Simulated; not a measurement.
input.yaml

```yaml
crystal:
  lattice:
    - [5.409513573, 0.0, 0.0]
    - [-2.7047567865, 4.6847761764, 0.0]
    - [0.0, 0.0, 3.2983530367]
  atoms:
    - { symbol: Sn, position: [0.0, 0.0, 0.0] }
    - { symbol: Sn, position: [0.3333333333, 0.6666666667, 0.5] }
    - { symbol: Sn, position: [0.6666666667, 0.3333333333, 0.5] }
hamiltonian:
  xc: pbe
  pseudopotentials:
    kind: paw
    paw:
      Sn: "pseudopotentials/Sn.paw"
basis:
  ecutwfc: 420
  fft_grid_basis: typed
kpoints:
  mp_grid: { grid: [8, 8, 11], shift: [0, 0, 0] }
magnetization:
  spin_polarized: false
scf:
  occupations: { method: fermi_dirac, width: 0.1 }
  lower_state_search: "off"
output:
  stress: true
```

Terminal output

```
Engine: dft, x86_64-unknown-linux-gnu
Pseudopotentials: kind: paw
Pseudopotential: Sn, paw, valence charge 14, recommended cutoff 420 eV (normal) 
Functional definition: PBE
  parameter kappa = 0.804
  parameter beta = 0.06672455060314922
  exchange = pbe_x(kappa = kappa, mu = beta*pi^2/3)
  correlation = pbe_c(beta = beta)
Crystal: 3 atoms, lattice volume = 83.588 Å³
Basis set: ecut = 420 eV, 1661 PW (Γ)
Bands: 25, of which v1, the nominal top of the filled ones, is band 21 counted from 1 (20 counted from 0)
Symmetry: 24 space group operations
Space group: P6/mmm (ITA 191), of the structure as read, at distance tolerance 4.4e-5 Å
k-points: 60 of 704
Non-local potential: Sn, projectors of the file, l = 0: 2, l = 1: 2, l = 2: 2, l = 3: 2
PAW form: soft (Blöchl's): semilocal exchange-correlation on the pseudo side does not see the compensation charge
PAW one-centre angular grid: Sn, 590 points (default); XC on 64 Gauss nodes
Initial density: superposition of atomic densities (neutral atoms: chi_scale 0, normalization atom), corrected by the library's trained network
Initial wavefunctions: pseudopotential atomic-orbital guess
Functional: x = pbe(κ = 0.804, μ = 0.2195149727645171), c = pbe(β = 0.06672455060314922)
SCF iter   1: F=—  HF=-18072.423630 eV  |F-HF|=—  |Δ(HF+E_count)|=         —  Δρ=1.05e-3  dr2=1.04e-3  ethr=1.77e-3  ⟨swp⟩=7.8  Hψ=15190  notcnv=0  defer=26
automatic band count: the SCF goes on with 29 bands, as 25 were too few: the levels above may hold too much charge
SCF iter   2: F=—  HF=-18072.421697 eV  |F-HF|=—  |Δ(HF+E_count)|=   1.93e-3  Δρ=7.48e-4  dr2=4.85e-4  ethr=2.47e-6  ⟨swp⟩=2.2  Hψ=3486  notcnv=0  defer=27
SCF iter   3: F=—  HF=-18072.421738 eV  |F-HF|=—  |Δ(HF+E_count)|=   4.06e-5  Δρ=3.07e-4  dr2=1.11e-4  ethr=1.16e-6  ⟨swp⟩=2.9  Hψ=2710  notcnv=0  defer=27
SCF iter   4: F=—  HF=-18072.421737 eV  |F-HF|=—  |Δ(HF+E_count)|=   1.25e-6  Δρ=1.40e-4  dr2=1.20e-5  ethr=2.65e-7  ⟨swp⟩=2.0  Hψ=2044  notcnv=0  defer=27
SCF iter   5: F=—  HF=-18072.421732 eV  |F-HF|=—  |Δ(HF+E_count)|=   5.01e-6  Δρ=4.31e-5  dr2=1.37e-6  ethr=2.86e-8  ⟨swp⟩=2.0  Hψ=2797  notcnv=0  defer=27
SCF iter   6: F=-18072.421731 eV  HF=-18072.421731 eV  |F-HF|=1.80e-8  |Δ(HF+E_count)|=   4.75e-7  Δρ=6.93e-6  dr2=3.86e-8  ethr=2.38e-10  ⟨swp⟩=3.1  Hψ=7208  notcnv=0
SCF 1 converged in 6 iterations: F = -18072.421731 eV  dr2 = 3.86e-8
SCF converged after 6 iterations
Free energy (F): -18072.421731 eV
Harris-Foulkes:  -18072.421731 eV  (|F-HF|=1.80e-8)
Internal energy: -18072.359557 eV  (E = F + TS)
E sigma→0 (E₀):  -18072.390644 eV
Entropy (-TS):   -0.062175 eV (-20.725 meV/atom)
Fermi energy:    10.475883 eV
--- Per-component energies (eV) ---
  E_band       = -257.215649
  E_kinetic    = 557.390476
  E_local      = -2534.833832  (includes V_loc(G=0)·N_el)
  E_nonlocal   = -98.125443
  E_hartree    = 1582.612798
  E_xc         = -1148.407396
  E_vxc        = -288.567226  (∫ρ·V_xc dr)
  E_paw        = -12404.290511  (= ΣΔE_a)
  E_vpaw       = -1058.305615  (= ΣTr[D̂ρ^β])
  E_aug_tail   = -0.000001  (compensation charges beyond the density's cutoff)
  E_ewald      = -4026.705648
  E_smearing   = -0.062175  (= −TS)
  E_closure    = -0.000000  (closes the sum)
  Σ components = -18072.421731   (vs F -18072.421731, Δ=0.00e0)
--- Stress (GPa, compression-positive) ---
        1.239424       0.000000      -0.000000
        0.000000       1.239424      -0.000000
       -0.000000      -0.000000      -1.304345
  P = ⅓ Tr σ = 0.3915 GPa (3.915 kbar)
```

Command:

```sh
dft run input.yaml --threads 1 --pin off --max-ram 3584MiB --backend cpu --events-out ev --progress --plain --runs-dir out
```

On 1 thread of Intel(R) Xeon(R) Platinum 8259CL CPU @ 2.50GHz (Skylake/Cascade Lake) (shared host) this took about 14 s of wall time and 14 s of CPU time.
